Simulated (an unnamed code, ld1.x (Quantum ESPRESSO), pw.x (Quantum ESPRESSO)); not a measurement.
## tungsten: does the PAW potential hold in the solid?

| Item | Value |
| --- | --- |
| Element | W |
| Generator | ld1.x (Quantum ESPRESSO) 7.5 |
| Type | PAW |
| Functional | PBEsol |
| Relativity | scalar-relativistic |
| Frozen core | [Kr] 4d10 4f14 |
| Valence charge | 14 |
| Reference configuration | 5s2 5p6 5d4 6s1 6p1 |
| Partial waves | 5s (bound): rcut 1.35, rcutus 1.45 bohr; 6s (bound): rcut 1.35, rcutus 1.45 bohr; 5p (bound): rcut 1.65, rcutus 1.90 bohr; 6p (bound): rcut 1.65, rcutus 1.90 bohr; 5d (bound): rcut 2.20, rcutus 3.00 bohr; 5d channel at 0.35 Ry: rcut 2.20, rcutus 3.00 bohr |
| Local potential | all-electron potential smoothed inside 1.45 bohr (lloc = -1) |
| Core correction | a·sin(br)/r model core inside 1.25 bohr |
| Augmentation charge | BESSEL, radius 1.05 bohr |

Crystal test: fcc W in pw.x 7.5, no spin, 14³ k-points, Fermi–Dirac smearing 0.01 Ry, cutoffs 45/360 Ry. The lattice is a test structure that the element need not adopt, and mesh and smearing are coarse.

pw.x input:

```
&control
  calculation='scf', prefix='x', pseudo_dir='./', outdir='./tmp', tstress=.true., disk_io='none'
/
&system
  ibrav=0, nat=1, ntyp=1, ecutwfc=45, ecutrho=360, nbnd=15,
  occupations='smearing', smearing='fd', degauss=0.01
/
&electrons
  conv_thr=1e-09, mixing_beta=0.4, electron_maxstep=70
/
ATOMIC_SPECIES
W 1.0 W.UPF
CELL_PARAMETERS angstrom
  0.00000000 1.99979164 1.99979164
  1.99979164 0.00000000 1.99979164
  1.99979164 1.99979164 0.00000000
ATOMIC_POSITIONS crystal
W 0.0000 0.0000 0.0000
K_POINTS automatic
14 14 14 0 0 0
```

```bash
pw.x < W.scf.in > W.scf.out
```

How does the run end?

Failed (cdiaghg: S matrix not positive definite). The atomic test gives a lowest overlap eigenvalue of -5.38 in the d channel. The largest radius (3.00 bohr) exceeds half the bond length (2.67 bohr), so the spheres overlap, which is one possible source of error among others. The ghost test of this file was not conclusive. Its overlap operator is not positive definite. Atomic configuration tests: test run stopped at test 1 of 7 (negative rho). The logarithmic derivative shows an extra or strongly shifted pseudo pole above the reference energy (d near 1.06 Ry). The log shows:

```
Message from routine setup:
     using ibrav=0 with symmetry is DISCOURAGED, use correct ibrav instead
     lattice parameter (alat)  =       5.3444  a.u.
     unit-cell volume          =     107.9396 (a.u.)^3
     number of electrons       =        14.00
     number of Kohn-Sham states=           15
     kinetic-energy cutoff     =      45.0000  Ry
     charge density cutoff     =     360.0000  Ry
     scf convergence threshold =      1.0E-09
     Exchange-correlation= SLA  PW   PSX  PSC
     number of k points=   104  Fermi-Dirac smearing, width (Ry)=  0.0100
     iteration #  1     ecut=    45.00 Ry     beta= 0.40
     Error in routine cdiaghg (51):
     S matrix not positive definite
```
